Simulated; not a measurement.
**AlO: the effect of target pressure**

Crystal: AlO.

```
Al O
1.0
     2.76919    0.00000    0.00000
     0.00000    2.76919    0.00000
     0.00000    0.00000    2.76919
Al O
1 1
Direct
  0.50000 0.50000 0.50000
  0.00000 0.00000 0.00000
```

The cell was built by a generator and needn't be a form met in nature.

Alike in all runs:

| Item | Value |
| --- | --- |
| Program | unnamed code |
| Task | relaxation of cell and atoms |
| Functional | r2SCAN |
| Potentials or basis | built-in PAW |
| Cutoff | 500 eV (not typed: the program's choice for these potentials) |
| k mesh | 10 × 10 × 10 |
| Occupations | fermi-dirac, width 0.05 eV |
| Spin | no spin polarisation |

Each run relaxes the cell or the atoms first.

```csv
target pressure,relaxed volume (Å³/atom)
0 GPa,?
2 GPa,10.18
5 GPa,9.98
10 GPa,9.68
20 GPa,9.19
30 GPa,8.81
```

Question: What does the run with target pressure 0 GPa give?

Answer: Relaxed volume 10.32 Å³/atom.

Worked out: In Murnaghan's law V^(-B') rises as a straight line in P. The other rows fit best with B' = 4.1, V0 = 10.33 Å³/atom and B0 = 133 GPa, which gives 10.33 Å³/atom at 0 GPa, against the run's 10.32.

Caveats: the plane-wave basis is chosen anew once the cell has moved, so the energies of steps on either side of that aren't comparable; an odd number of electrons without spin polarisation forces a metal; a magnetic or distorted state may lie lower; the PAW data sets come from PBE, with cores solved anew for the run's functional, which leaves a small shift of forces and pressure; the volume moved by over 15 % (some runs).

Run times: 6 timed runs behind this (r2SCAN cell relaxation; inputs of 2 atoms) took 5.9 to 8.8 s of wall time each (median 6.3 s), on 2 threads of Arm Neoverse V1. Launch command: `dft run input.yaml --threads 2 --pin off --max-ram 5632MiB --backend cpu --events-out ev --progress --plain --runs-dir out`. The hosts were shared with other jobs. The program was a development build.
